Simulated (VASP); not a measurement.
# SiH₂Cl₂: 2 changes to a working input (NMR shieldings and orbital susceptibility)

SiH₂Cl₂, molecule in box, 5 atoms in the cell. LDA, GIPAW shieldings; PAW potentials Cl_GW, Si_GW, H_GW (LDA set).

This input works:

INCAR:
```
SYSTEM = SiH2Cl2
GGA = CA ; PREC = Accurate
ENCUT = 450 ; EDIFF = 1E-7
LREAL = .FALSE. ; LASPH = .TRUE.
ALGO = Normal ; NELM = 120
LWAVE = .FALSE. ; LCHARG = .FALSE.
LCHIMAG = .TRUE. ; LNMR_SYM_RED = .TRUE.
NLSPLINE = .TRUE. ; ISMEAR = 0
SIGMA = 0.01
```

KPOINTS:
```
k-points
0
Gamma
  1 1 1
```

POSCAR:
```
SiH2Cl2
1.0
   10.4300000000      0.0000000000      0.0000000000
    0.0000000000     10.5600000000      0.0000000000
    0.0000000000      0.0000000000     10.9300000000
Cl Si H
2 1 2
Direct
    0.3833844660      0.4705776477      0.6341857292
    0.4060977967      0.6211647727      0.3658142708
    0.4958389281      0.5010416705      0.4843046642
    0.5164717143      0.3788352273      0.4218801482
    0.6166155340      0.5605397727      0.5247712662
```

Commands:
```
cat potpaw_LDA.64/Cl_GW/POTCAR potpaw_LDA.64/Si_GW/POTCAR potpaw_LDA.64/H_GW/POTCAR > POTCAR
mpirun -np 4 vasp_std > vasp.out
```

Change A:

```
- ISMEAR = 0
- SIGMA = 0.01
+ ISMEAR = 1
+ SIGMA = 1.0
```

Change B:

```
+ LHFCALC = True
+ HFSCREEN = 0.2
```

How does each of the changed runs end?

## Answer

- A: The run ends normally, but its results are wrong: span off by up to 19.8 ppm; isotropic shielding off by up to 5.9 ppm. Smearing meant for metals.
- B: VASP stops with «LCHIMAG=.TRUE. is not yet implemented for hybrid functionals (LHFCALC=.TRUE.). Please set LHFCALC=.FALSE. to use LCHIMAG». Exact exchange with linear-response shieldings.

The working inputs serve as the yardstick here. Their own meshes and cutoffs needn't be converged.
